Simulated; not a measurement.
# Photoemission of Ca on a BP sheet in every 8 sites

Wanted: the XPS lines and the band structure of Ca on a BP sheet in every 8 sites.

Main program and level: unnamed code; DFT, PBEsol, plane-wave PAW, default files, scalar-relativistic.

Most raw output is cut from this account.

## Step 1: Starting point

The cell holds 2 atoms: 1 B and 1 P. Its edges and angles: a = 3.210 Å, b = 3.210 Å, c = 16.000 Å, α = 90.0°, β = 90.0°, γ = 120.0°. It derives from BP. Vacuum lies along c.

## Step 2: The plain sheet

The plain sheet, as typed and not relaxed, is the reference.

Contents of input.yaml:

```yaml
crystal:
  lattice:
    - [3.21, 0.0, 0.0]
    - [-1.605, 2.7799415461, 0.0]
    - [0.0, 0.0, 16.0]
  atoms:
    - { symbol: B, position: [0.3333333333, 0.6666666667, 0.5] }
    - { symbol: P, position: [0.6666666667, 0.3333333333, 0.5] }
kpoints:
  mp_grid: { grid: [24, 24, 1] }
  band_path:
    path:
      - [0.3333333333333, 0.3333333333333, 0.0]
      - [0.0, 0.0, 0.0]
      - [0.5, 0.0, 0.0]
      - [0.3333333333333, 0.3333333333333, 0.0]
    npoints: 20
scf:
  occupations: { method: fermi_dirac, width: 0.03 }
  n_extra_bands: 8
hamiltonian:
  xc: pbesol
  pseudopotentials: { kind: paw }
output:
  forces: true
  write_potential: true
  volumetric_format: []
  efg: { contact_densities: true }
  dos:
    projected: true
    de: 0.05
    e_range: [-30, 12]
    method: { smearing: { sigma: 0.1, scheme: gaussian } }
  fatbands: true
```

Run with:

```
$ dft run input.yaml --threads 4 --pin off --max-ram 6144MiB --backend cpu --events-out ev --progress --plain --runs-dir out
```

Elapsed: 7.7 s, on 4 threads of Arm Neoverse V2, shared host; peak memory 0.51 GiB.

Numbers from this step:

```yaml
free_energy: -892.6219 eV
fermi_energy: -2.425 eV
gap_by_band_count: 0.8683 eV
symmetry_operations: 12
zero_of_energy: Fermi level
share_of_occupied_states_in_no_projected_shell: 0.0108 of the occupied states in the window
dos_at_the_fermi_level: 0 states/eV/cell
gap_on_the_path: 0.868 eV
ionisation_potential_upper_face: 5.173 eV
upper_vacuum_level_less_the_lowest_empty_level_kohn_sham_affinity: 4.305 eV
ionisation_potential_lower_face: 5.173 eV
```

Electronic bands along the path, in eV, zero at the Fermi level; v1 is the highest filled band, c1 the lowest empty one:

| point | v4 | v3 | v2 | v1 | c1 | c2 | c3 | c4 |
| --- | --- | --- | --- | --- | --- | --- | --- | --- |
| K | -10.68 | -8.32 | -6.75 | -0.43 | 0.43 | 5.85 | 6.86 | 7.94 |
| halfway | -12.89 | -5.71 | -4.24 | -3.27 | 4.11 | 4.37 | 5.01 | 6.01 |
| Γ | -14.12 | -4.61 | -2.07 | -2.07 | 3.40 | 4.19 | 4.19 | 4.65 |
| halfway | -13.19 | -5.39 | -3.60 | -3.28 | 3.06 | 4.59 | 4.68 | 5.85 |
| M | -11.32 | -8.77 | -4.08 | -1.50 | 1.00 | 2.36 | 7.44 | 8.42 |
| halfway | -11.08 | -8.56 | -5.45 | -1.16 | 0.93 | 4.36 | 7.04 | 7.63 |
| K | -10.68 | -8.32 | -6.75 | -0.43 | 0.43 | 5.85 | 6.86 | 7.94 |

Of the projections kept (B1, P2, not projected), the largest for each band there; the rest of the weight can lie on other orbitals:

| point | v4 | v3 | v2 | v1 | c1 | c2 | c3 | c4 |
| --- | --- | --- | --- | --- | --- | --- | --- | --- |
| K | P2 0.56 | P2 0.53 | P2 0.50 | P2 1.00 | B1 0.96 | not projected 1.00 | not projected 0.48 | not projected 0.94 |
| Γ | P2 0.55 | P2 0.54 | B1 0.57 | B1 0.57 | not projected 0.99 | P2 0.55 | P2 0.55 | not projected 0.98 |
| M | P2 0.53 | P2 0.56 | B1 0.50 | P2 0.66 | B1 0.60 | B1 0.47 | not projected 0.97 | not projected 0.99 |
| K | P2 0.56 | P2 0.53 | P2 0.50 | P2 1.00 | B1 0.96 | not projected 1.00 | not projected 0.48 | not projected 0.94 |

From the valence-band maximum. Table of planar mean, electrostatic potential by z:

z (Å), planar mean, electrostatic potential (eV) and a bar from the least value:
```
        0        5.2 ##############################
        1        5.2 ##############################
        2        5.2 ##############################
        3        5.2 ##############################
        4        5.2 ##############################
        5        5.2 ##############################
        6        5.0 ##############################
        7        1.5 ##########################
        8      -20.5 
        9        1.5 ##########################
       10        5.0 ##############################
       11        5.2 ##############################
       12        5.2 ##############################
       13        5.2 ##############################
       14        5.2 ##############################
       15        5.2 ##############################
```

Recipe: projected DOS times atomic cross section and asymmetry factor (linear light, 0° from the polarisation), occupied states only, Fermi edge at 300 K, a Lorentzian width of 0.05 eV growing by 0.05 eV per eV of binding energy, and a resolution of 0.3 eV. Each atom is damped by exp[−depth/(λ cos θ)], θ = 45° from the normal, λ from the universal curve. Curves are cut 10 eV under the photon energy, above any shell that the free atom's threshold puts out of reach, or at the lower edge of the window: 11.2 eV at 21.2 eV, 15.8 eV at 100 eV, 15.8 eV at 1486.7 eV, 15.8 eV at 2984.3 eV and 15.8 eV at 9251.7 eV. Matrix elements of the solid and inelastic losses aren't modelled, nor non-dipole terms, which matter above 3 keV.

How the area divides among the shells (%):

| shell | 21.2 eV | 100 eV | 1486.7 eV | 2984.3 eV | 9251.7 eV |
| --- | --- | --- | --- | --- | --- |
| B 2s | 8.7 | 19.1 | 9.7 | 7.7 | 5.1 |
| B 2p | 67.0 | 10.4 | 0.2 | 0.1 | 0.0 |
| P 3s | 0.4 | 19.4 | 62.5 | 76.9 | 90.1 |
| P 3p | 23.9 | 51.1 | 27.6 | 15.3 | 4.8 |

Cross sections used, in Mb an electron:

| shell | 21.2 eV | 100 eV | 1486.7 eV | 2984.3 eV | 9251.7 eV |
| --- | --- | --- | --- | --- | --- |
| B 2s | 0.80 | 0.12 | 1.4e-4 | 1.8e-5 | 5.0e-7 |
| B 2p | 1.6 | 0.027 | 2.4e-6 | 1.5e-7 | 1.4e-9 |
| P 3s | 0.075 | 0.097 | 7.5e-4 | 1.4e-4 | 7.2e-6 |
| P 3p | 0.40 | 0.10 | 1.6e-4 | 1.6e-5 | 2.9e-7 |

## Step 3: Relaxation

System of this step: CaB4P4. The cell holds 9 atoms: 1 Ca, 4 P and 4 B. Its edges and angles: a = 6.420 Å, b = 6.420 Å, c = 16.215 Å, α = 90.0°, β = 90.0°, γ = 120.0°. It derives from BP. How the cell was made: modified sheet; group set above the sheet; group: Ca. Vacuum lies along c.

The cut or typed positions aren't at rest, and spectra shift with geometry, so the relaxation comes first. A dipole correction cancels the field between unlike faces.

Contents of input.yaml:

```yaml
crystal:
  lattice:
    - [6.42, 0.0, 0.0]
    - [-3.21, 5.5598830923, 0.0]
    - [0.0, 0.0, 16.2146102083]
  atoms:
    - { symbol: Ca, position: [0.491117325, 0.994903634, 0.568290578], spin: 0.3 }
    - { symbol: P, position: [0.834435028, 0.670157919, 0.433086739], spin: 0.3 }
    - { symbol: B, position: [0.667392232, 0.833410014, 0.432661186] }
    - { symbol: B, position: [0.164843186, 0.835775891, 0.432568364], spin: 0.3 }
    - { symbol: B, position: [0.666196002, 0.334901131, 0.432492689] }
    - { symbol: B, position: [0.168582428, 0.335549976, 0.432461111] }
    - { symbol: P, position: [0.831159505, 0.165972788, 0.432162959] }
    - { symbol: P, position: [0.33478609, 0.666773833, 0.431884877], spin: 0.3 }
    - { symbol: P, position: [0.331392889, 0.166227152, 0.431709422], spin: 0.3 }
magnetization:
  spin_polarized: true
kpoints:
  mp_grid: { grid: [6, 6, 1] }
scf:
  occupations: { method: fermi_dirac, width: 0.03 }
  n_extra_bands: 9
hamiltonian:
  xc: pbesol
  pseudopotentials: { kind: paw }
output:
  forces: true
  write_potential: true
  volumetric_format: []
efield:
  axis: 3
  dipole_correction: true
relax:
  f_tol: 0.03
  max_steps: 45
```

Wall time 2.3 min (4 threads); peak memory 1.2 GiB.

Relaxation path:

| step | energy less that of the first step (eV) | largest force component (eV/Å) |
| --- | --- | --- |
| 1 | 0.0000 | 0.5295 |
| 2 | -0.0912 | 0.4076 |
| 3 | -0.1347 | 0.0741 |
| 4 | -0.1358 | 0.0266 |

The atoms that moved most (Å):

| atom | dx | dy | dz | length |
| --- | --- | --- | --- | --- |
| P2 | -0.005 | -0.017 | 0.201 | 0.202 |
| Ca1 | 0.027 | 0.029 | -0.145 | 0.150 |
| P8 | -0.017 | -0.011 | -0.111 | 0.112 |
| P9 | -0.007 | 0.011 | -0.111 | 0.112 |
| P7 | 0.015 | 0.012 | -0.109 | 0.111 |
| B6 | -0.012 | -0.010 | 0.086 | 0.087 |
| B5 | 0.000 | -0.004 | 0.067 | 0.067 |
| B4 | 0.010 | -0.012 | 0.061 | 0.063 |

This step gave:

| Quantity | Value |
| --- | --- |
| free energy | -5363.9465 eV |
| energy at zero smearing | -5363.9427 eV |
| smearing term TS | 0.007407 eV |
| Fermi energy | -0.4927 eV |
| symmetry operations | 1 |
| work function, upper face | 2.334 eV |
| work function, lower face | 4.321 eV |

The relaxation ends 15 meV an atom lower, with a largest force component of 0.027 eV/Å. The starting moments have collapsed: the run ends non-magnetic.

(Continued in part 2 of 3.)

[Logs are printed without paths, hosts, clocks, repeated set-up lines and the standing remarks that a program may print on its own settings, such as how far it seeks lower states.]

[Hosts, paths, dates, database ids (printed as entryN), source tags and the programs' standing remarks are cut or masked in the printed files.]

[Maps of the electrostatic potential energy from the program leave out the sawtooth potential of an applied field or a dipole correction, so their vacuum need not be flat; work functions include it.]
